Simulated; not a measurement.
Theory: DFT PBE, scalar-relativistic, plane waves, PAW. All cells share a 420 eV cutoff and Γ-centred k meshes spaced at most about 0.3 Å⁻¹ (about 0.25 or finer for metals, 2π included). No spin polarisation.

Each guess is relaxed in cell and atoms at zero pressure, on a coarse mesh first where it starts far from rest and then on a converged one. The steps can't lower the symmetry of the start, but it can rise. Energies are static (0 K, no zero-point motion).

Two unrelaxed guesses for Hf₂Ge₃:

A.

```
CELL_PARAMETERS angstrom
4.02948 0.00000 0.00000
-2.01474 3.48963 0.00000
0.00000 0.00000 6.30655
ATOMIC_POSITIONS crystal
Hf 0.33333 0.66667 0.25000
Hf 0.66667 0.33333 0.75000
Ge 0.25000 0.25000 0.00000
Ge 0.75000 0.00000 0.00000
Ge 0.00000 0.75000 0.00000
```

B.

```
CELL_PARAMETERS angstrom
4.56007 0.00000 0.00000
-2.28003 3.94913 0.00000
0.00000 0.00000 5.59961
ATOMIC_POSITIONS crystal
Hf 0.33333 0.66667 0.15687
Hf 0.66667 0.33333 0.84313
Ge 0.00000 0.00000 0.00000
Ge 0.33333 0.66667 0.64493
Ge 0.66667 0.33333 0.35507
```

Question: Where do they end, and which end is lower?

Answer: A ends lower, by 37 meV/atom. A: P321 at 17.7 Å³/atom → P6/mmm at 25.5 Å³/atom; B: P-3m1 at 20.2 Å³/atom → P-3m1 at 21.3 Å³/atom. Counting Ge atoms around Hf (those within 1.25 times the shortest such distance or 1.15 times the sum of covalent radii), the end of A has Hf 6 and the end of B has Hf 8. End of A. Conventional cell: a = 5.885 Å, c = 4.254 Å. Hf is surrounded by 6 Ge at 2.72 Å and 3 Hf at 3.40 Å; around Ge lie 4 Hf at 2.72 Å and 4 Ge at 2.94 Å. End of B. Conventional cell: a = 4.702 Å, c = 5.567 Å. Hf is surrounded by 5 Ge at 2.75–2.82 Å, 3 Hf at 3.05 Å and 3 Ge at 3.07 Å; Ge on a site of symmetry -3m has 6 Hf at 2.80 Å and 6 Ge at 3.45 Å; around Ge on a site of symmetry 3m lie 2 Hf at 2.75–2.82 Å, 3 Ge at 3.02 Å, 3 Hf at 3.07 Å and 3 Ge at 3.45 Å.

Ends held by symmetry can be saddle points. Spin–orbit coupling, which can matter for Hf, is left out.
